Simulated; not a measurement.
Competing defect configurations in corundum Al2O3, charge −1

Calculated with an electronic-structure code (density functional theory, PAW, plane waves); no spin–orbit coupling unless a column names it. Supercell Al48O72H, charge −1, a = 9.548 Å, b = 9.548 Å, c = 13.014 Å, α = 90.00°, β = 90.00°, γ = 120.00°, the single k point (¼, ¼, ¼) without its symmetry partners. All starts hold the same atoms, so total energies compare directly. Each was relaxed with PBEsol in a fixed cell; other functionals are single points on PBEsol atoms.

Starts (places in fractions of the cell):
- start 1: H started at a second open point at (0.502, 0.478, 0.507)
- start 2: H started midway between two neighbours at (0.493, 0.583, 0.616)

Which start is likely to end lowest, and by about how much?

All starts ended in one structure, by their energies and neighbours.

| start | PBEsol energy above the lowest (eV) | HSE06 energy above the lowest (eV) | moment (μB; PBEsol, HSE06) | nearest atoms at the end (Å) |
| --- | --- | --- | --- | --- |
| start 1 | 0.00 | 0.00 | 0 (no spin) | Al 1.67, Al 1.67, O 2.13, O 2.13 |
| start 2 | 0.00 | 0.00 | 0 (no spin) | Al 1.66, Al 1.66, O 2.13, O 2.13 |

In start 2 an atom moved over 1.2 Å, so the end is another structure than the start's name says.

Nearest atoms count from the first placed atom, else from the first vacant site. Each end is a point of small forces, not tested as a minimum, and a lower structure may exist that no start reached.

Wall-clock times with 121 atoms in the input: PBEsol relaxation (2 runs), 12 to 21 s each on one NVIDIA GB300 GPU, with 8 threads; HSE06 single point (2 runs), 35 to 68 s each on one NVIDIA GB300 or H100 GPU, with 2 to 8 threads. They ran on one NVIDIA GB300 or H100 GPU, with 2 to 8 threads of AMD EPYC 7R13 or Arm Neoverse V2. This isn't a like-for-like benchmark. The hosts were shared, so the times are rough. The program was a development build.
